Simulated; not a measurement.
Method: DFT PBE, scalar-relativistic, plane waves, PAW. Settings: cutoff 420 eV, Γ-centred meshes spaced at most about 0.3 Å⁻¹, and about 0.25 Å⁻¹ or finer for metals (2π included), Gaussian smearing. No spin polarisation.

Temperature and zero-point effects are left out.

**Question.** Which of these relaxed structures of MgZnTe3 is the lowest in energy?
A.

```cif
data_structure
_symmetry_space_group_name_H-M 'P4/mmm'
_symmetry_Int_Tables_number 123
_cell_length_a 5.8969
_cell_length_b 5.8969
_cell_length_c 5.1206
_cell_angle_alpha 90.000
_cell_angle_beta 90.000
_cell_angle_gamma 90.000
_cell_volume 178.06
loop_
_atom_site_label
_atom_site_type_symbol
_atom_site_symmetry_multiplicity
_atom_site_Wyckoff_symbol
_atom_site_fract_x
_atom_site_fract_y
_atom_site_fract_z
_atom_site_occupancy
Mg1 Mg 1 a 0.00000 0.00000 0.00000 1
Zn1 Zn 1 c 0.50000 0.50000 0.00000 1
Te1 Te 2 e 0.50000 0.00000 0.50000 1
Te2 Te 1 d 0.50000 0.50000 0.50000 1
```

B.

```cif
data_structure
_symmetry_space_group_name_H-M 'Pm-3m'
_symmetry_Int_Tables_number 221
_cell_length_a 5.3347
_cell_length_b 5.3347
_cell_length_c 5.3347
_cell_angle_alpha 90.000
_cell_angle_beta 90.000
_cell_angle_gamma 90.000
_cell_volume 151.82
loop_
_atom_site_label
_atom_site_type_symbol
_atom_site_symmetry_multiplicity
_atom_site_Wyckoff_symbol
_atom_site_fract_x
_atom_site_fract_y
_atom_site_fract_z
_atom_site_occupancy
Mg1 Mg 1 a 0.00000 0.00000 0.00000 1
Zn1 Zn 1 b 0.50000 0.50000 0.50000 1
Te1 Te 3 c 0.00000 0.50000 0.50000 1
```

**Answer.** B. The other, A, lies 48 meV/atom higher. Forms: B cubic perovskite type, Pm-3m; A P4/mmm. Counting Te atoms around Mg and Zn (those within 1.25 times the shortest such distance or 1.15 times the sum of covalent radii, 1.27 where that leaves under three; the shortest distance is added where it exceeds 1.18 times the sum of covalent radii): B has Mg 12 from 3.8 Å, Zn 6; A has Mg 8 from 3.9 Å, Zn 2. A holds Te–Te nets (shortest 2.95 Å); in B the shortest Te–Te distance is 3.77 Å. Both come from invented guesses. The lowest form computed isn't among them: it has space group R32 (No. 155), 32.2 Å³/atom and lies 0.47 eV/atom below the best shown. Even the lowest of the cells shown lies +0.25 eV/atom against the elements.

These runs have no spin–orbit coupling, which can matter for Te. Cells relaxed within their symmetry can be saddle points. Some structure types and database cells were kept out of the candidates from the start, so a known form may be missing.
